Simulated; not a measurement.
# SiC: strong compression

The task here is to estimate one member of a computed series from the others.

Method: DFT r²SCAN, with the methods named in each step.

## The starting structure

Symmetry: F-43m, No. 216, cubic system. The conventional cell has a = 4.356 Å, b = 4.356 Å, c = 4.356 Å, α = 90.00°, β = 90.00°, γ = 90.00°. Si (site symmetry -43m) has 4 C at 1.89 Å in its first shell of neighbours. C (site symmetry -43m) has 4 Si at 1.89 Å in its first shell of neighbours.

Structure file:

```cif
data_structure
_symmetry_space_group_name_H-M 'P 1'
_symmetry_Int_Tables_number 1
_cell_length_a 3.0804
_cell_length_b 3.0804
_cell_length_c 3.0804
_cell_angle_alpha 60.000
_cell_angle_beta 60.000
_cell_angle_gamma 60.000
_cell_volume 20.67
loop_
_atom_site_label
_atom_site_type_symbol
_atom_site_fract_x
_atom_site_fract_y
_atom_site_fract_z
_atom_site_occupancy
Si1 Si 0.00000 0.00000 0.00000 1
C1 C 0.25000 0.25000 0.25000 1
```

Whether this phase is the stable one at these pressures isn't tested.

Atoms are numbered in the order of the input: Si1, C2.

The first run:

input.yaml reads:

```yaml
crystal:
  lattice:
    - [0.0, 2.1781606942, 2.1781606942]
    - [2.1781606942, 0.0, 2.1781606942]
    - [2.1781606942, 2.1781606942, 0.0]
  atoms:
    - { symbol: Si, position: [0.0, 0.0, 0.0] }
    - { symbol: C, position: [0.25, 0.25, 0.25] }
kpoints:
  mp_grid: { grid: [15, 15, 15] }
  band_path:
    path:
      - [0.0, 0.0, 0.0]
      - [-0.5, -0.5, 0.0]
      - [-0.375, -0.375, 0.25]
      - [-0.375, 0.0, 0.375]
      - [0.0, 0.0, 0.0]
      - [0.0, 0.0, 0.5]
      - [-0.5, -0.25, 0.25]
      - [-0.5, -0.5, 0.0]
    npoints: 14
scf:
  occupations: { method: fermi_dirac, width: 0.1 }
hamiltonian:
  xc: r2scan
  pseudopotentials: { kind: all_electron, lapw: { basis_error: 0.001 } }
output:
  forces: true
  stress: true
  eigenvalues: true
  populations: true
  dos: { projected: true, de: 0.2, e_range: [-14, 8] }
```

Started as:

```
$ dft run input.yaml --threads 1 --pin off --max-ram 2048MiB --backend cpu --events-out ev --progress --plain --runs-dir out
```

Among the steps run: The reference volume, LAPW; Volume scaled by 1, crystal datasets; Volume scaled by 0.94, LAPW; Volume scaled by 0.88, LAPW; Volume scaled by 0.8, LAPW; Volume scaled by 0.72, LAPW; Volume scaled by 0.64, LAPW; Volume scaled by 0.55, LAPW; Volume scaled by 0.55, crystal datasets.

One of the session's tables, all rows but one given; the rest of the session is left out.

 The rows PAW, 0.55 and PAW (core large), 0.55 agree to the last digit and may rest on the same set-up.

```
          method  volume over the first  volume (Å³/atom)  pressure (GPa)  gap on the k mesh (eV)
            LAPW                      1            10.334            0.06                    1.78
            LAPW                   0.94             9.714           15.86                    1.74
            LAPW                   0.88             9.094           37.04                    1.69
            LAPW                    0.8                 ?               ?                       ?
            LAPW                   0.72             7.441          137.75                    1.51
            LAPW                   0.64             6.614          231.33                    1.36
            LAPW                   0.55             5.684          405.28                    1.13
             PAW                      1            10.334            0.00                    1.77
             PAW                   0.94             9.714           15.84                    1.73
             PAW                   0.88             9.094           37.10                    1.68
             PAW                    0.8             8.267           77.36                    1.60
             PAW                   0.72             7.441          138.11                    1.49
             PAW                   0.64             6.614          231.87                    1.34
             PAW                   0.55             5.684          405.97                    1.10
PAW (core large)                   0.55             5.684          405.97                    1.10
crystal datasets                      1            10.334            0.04                    1.78
crystal datasets                   0.55             5.684          405.29                    1.13
```

**Question.** Estimate the row for LAPW, 0.8.

As computed: volume (Å³/atom): 8.267; pressure (GPa): 77.17; gap on the k mesh (eV): 1.61.

Caveats from the session: Rows by PAW come from runs of the same series that aren't printed here. Warnings in the runs' records: crystal datasets made, datasets by core.

Cost: 18 timed runs behind this (inputs of 2 atoms) took 3.6 to 29 s of wall time each (median 20 s), on one thread of Arm Neoverse V1. The hosts were shared with other jobs. The program was a development build.
